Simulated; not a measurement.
**33S NMR of the central transition in Na2SO4**

Cell: a COD entry, its atoms then relaxed with PBE in this cell.

Space group Fddd:1 (No. 70); a = 5.8680, b = 9.8290, c = 12.3020 Å.

```csv
site,Wyckoff,site symmetry,x,y,z
Na,16f,.2.,0.2500,0.4347,0.2500
S,8b,222,0.7500,0.7500,0.7500
O,32h,1,0.6028,0.6600,0.8186
```

One atom of each set is listed; the run and its k-mesh use a cell of 14 atoms with edges of 7.87, 6.81, 5.72 Å.

Method: Kohn–Sham DFT, r2SCAN, plane waves and PAW, scalar-relativistic, 500 eV cutoff, Γ-centred 5×5×5 k-points, Fermi–Dirac smearing 0.02 eV.

33S has I = 3/2 and Q = -69.40 mb (Pyykkö 2018); at 11.7 T its Larmor frequency is ν₀ = 38.3 MHz. Only the quadrupole interaction is simulated: positions count from each site's isotropic chemical shift, and J coupling is left out, as are shift anisotropy and dipolar coupling, which fast spinning averages.

Q: Simulate the second-order pattern (fast magic-angle spinning, Gaussian broadening 0.02 kHz) of site S (4 O at 1.50 Å).

A: The calculation gives C_Q = -0.574 MHz and η = 0.37, so ν_Q = 0.287 MHz and the centre of gravity lies at -5.88 ppm (-0.225 kHz).

```json
{"offset (kHz)": "-0.5763", "height": "0"}
{"offset (kHz)": "-0.5577", "height": "2"}
{"offset (kHz)": "-0.5390", "height": "7"}
{"offset (kHz)": "-0.5204", "height": "8"}
{"offset (kHz)": "-0.5018", "height": "9"}
{"offset (kHz)": "-0.4831", "height": "9"}
{"offset (kHz)": "-0.4645", "height": "9"}
{"offset (kHz)": "-0.4458", "height": "10"}
{"offset (kHz)": "-0.4272", "height": "11"}
{"offset (kHz)": "-0.4085", "height": "22"}
{"offset (kHz)": "-0.3899", "height": "35"}
{"offset (kHz)": "-0.3712", "height": "39"}
{"offset (kHz)": "-0.3526", "height": "45"}
{"offset (kHz)": "-0.3339", "height": "54"}
{"offset (kHz)": "-0.3153", "height": "85"}
{"offset (kHz)": "-0.2966", "height": "93"}
{"offset (kHz)": "-0.2780", "height": "74"}
{"offset (kHz)": "-0.2593", "height": "67"}
{"offset (kHz)": "-0.2407", "height": "64"}
{"offset (kHz)": "-0.2220", "height": "64"}
{"offset (kHz)": "-0.2034", "height": "66"}
{"offset (kHz)": "-0.1847", "height": "70"}
{"offset (kHz)": "-0.1661", "height": "81"}
{"offset (kHz)": "-0.1474", "height": "100"}
{"offset (kHz)": "-0.1288", "height": "85"}
{"offset (kHz)": "-0.1101", "height": "68"}
{"offset (kHz)": "-0.0915", "height": "60"}
{"offset (kHz)": "-0.0728", "height": "54"}
{"offset (kHz)": "-0.0542", "height": "50"}
{"offset (kHz)": "-0.0355", "height": "34"}
{"offset (kHz)": "-0.0169", "height": "5"}
{"offset (kHz)": "0.0018", "height": "0"}
```

The largest force is 0.7 eV/Å, so the atoms aren't at the calculated equilibrium and relaxing them would move these values.

The run behind this (14 atoms in its input) took 59 s of wall time on one thread of Arm Neoverse V1. Command: `dft run input.yaml --threads 1 --pin off --max-ram 2560MiB --backend cpu --events-out ev --progress --plain --runs-dir out`. The host was shared, and the program was a development build.
